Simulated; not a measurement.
**Mo3W: competing structures**

Method: DFT PBE, scalar-relativistic, plane waves, PAW. All cells share a 420 eV cutoff and Γ-centred k meshes spaced at most about 0.3 Å⁻¹ (about 0.25 or finer for metals, 2π included). No spin polarisation.

Formation energies are uncorrected and refer to the elements' standard structures at the same level.

These are static total energies at zero pressure. The comparison covers the computed candidates alone. For metals, differences of a few meV/atom aren't resolved. These runs have no spin–orbit coupling, which can matter for W.

Invented guesses were relaxed alike, and ends that match in structure were merged. ΔE counts from the first row. Coordination counts all near atoms (those within 1.25 times the shortest distance at each site; a plus sign parts nearer from farther groups; a slash parts the counts of unlike sites). The ends were matched against large subsets of the Crystallography Open Database and the Materials Project, so a missing match doesn't prove that a structure is unreported.

| # | reached from | type and space group | atoms | Å³/atom | coordination | ΔE (meV/atom) | gap on mesh (eV) | in databases | checks |
| --- | --- | --- | --- | --- | --- | --- | --- | --- | --- |
| 1 | Mo/W ordered on a cell of K | BiF3 (D0_3), Fm-3m (No. 225) | 4 | 15.9 | Mo 8+6, W 8+6 | 0 | 0.00 | no match | no imaginary mode on a 2×2×2 q mesh |
| 2 | Mo and W ordered on bcc sites | P4/mmm (No. 123) | 4 | 15.9 | Mo 8+6, W 8+6 | 1 | 0.00 | no match | no imaginary mode at Γ (other wave vectors untested) |
| 3 | Mo and W ordered on fcc sites | P4/mmm (No. 123) | 4 | 15.9 | Mo 8+6, W 8+6 | 2 | 0.00 | no match | - |
| 4 | A15 type (Pm-3n) | A15, Pm-3n (No. 223) | 8 | 16.1 | Mo 2+12, W 12 | 89 | 0.00 | no match | - |
| 5 | TiAl3 (D0_22) type (I4/mmm) | TiAl3 (D0_22), I4/mmm (No. 139) | 4 | 16.2 | Mo 4+8, W 4+8 | 351 | 0.00 | no match | - |
| 6 | Cu3Au (L1_2) type (Pm-3m) | Cu3Au (L1_2), Pm-3m (No. 221) | 4 | 16.1 | Mo 12, W 12 | 446 | 0.00 | no match | - |
| 7 | Na3As type (P6_3/mmc) | Na3As, P6_3/mmc (No. 194) | 8 | 17.1 | Mo 3+6/1+10, W 5+6 | 632 | 0.00 | no match | - |

The first two are tied within the noise. The first: Space group Fm-3m (No. 225), cubic, a = 6.332 Å. Mo on a site of symmetry -43m is surrounded by 4 Mo at 2.74 Å, 4 W at 2.74 Å and 6 Mo at 3.17 Å; Mo on a site of symmetry m-3m is surrounded by 8 Mo at 2.74 Å and 6 W at 3.17 Å; W has 8 Mo at 2.74 Å and 6 Mo at 3.17 Å. Its energy over the elements is 0.00 eV/atom. The formation energy is too near zero to say whether this cell lies below the elements. An observed structure of this formula, if there is one, may be missing.

```cif
data_structure
_symmetry_space_group_name_H-M 'P 1'
_symmetry_Int_Tables_number 1
_cell_length_a 4.4774
_cell_length_b 4.4774
_cell_length_c 4.4774
_cell_angle_alpha 60.000
_cell_angle_beta 60.000
_cell_angle_gamma 60.000
_cell_volume 63.47
loop_
_atom_site_label
_atom_site_type_symbol
_atom_site_fract_x
_atom_site_fract_y
_atom_site_fract_z
_atom_site_occupancy
Mo1 Mo 0.75000 0.75000 0.75000 1
Mo2 Mo 0.25000 0.25000 0.25000 1
Mo3 Mo 0.00000 0.00000 0.00000 1
W1 W 0.50000 0.50000 0.50000 1
```

The second: Space group P4/mmm (No. 123), tetragonal, a = 4.478 Å, c = 3.167 Å. Around Mo on a site of symmetry mmm lie 4 Mo at 2.74 Å, 4 W at 2.74 Å and 6 Mo at 3.17 Å; Mo on a site of symmetry 4/mmm is surrounded by 8 Mo at 2.74 Å, 4 W at 3.17 Å and 2 Mo at 3.17 Å; W has 8 Mo at 2.74 Å, 4 Mo at 3.17 Å and 2 W at 3.17 Å. Counting all near atoms, the first and the second both have Mo 8+6, W 8+6. Shaken at random and relaxed again, row 1 came back. Shaken at random and relaxed again, row 2 came back. Cells without such a test can be saddle points.
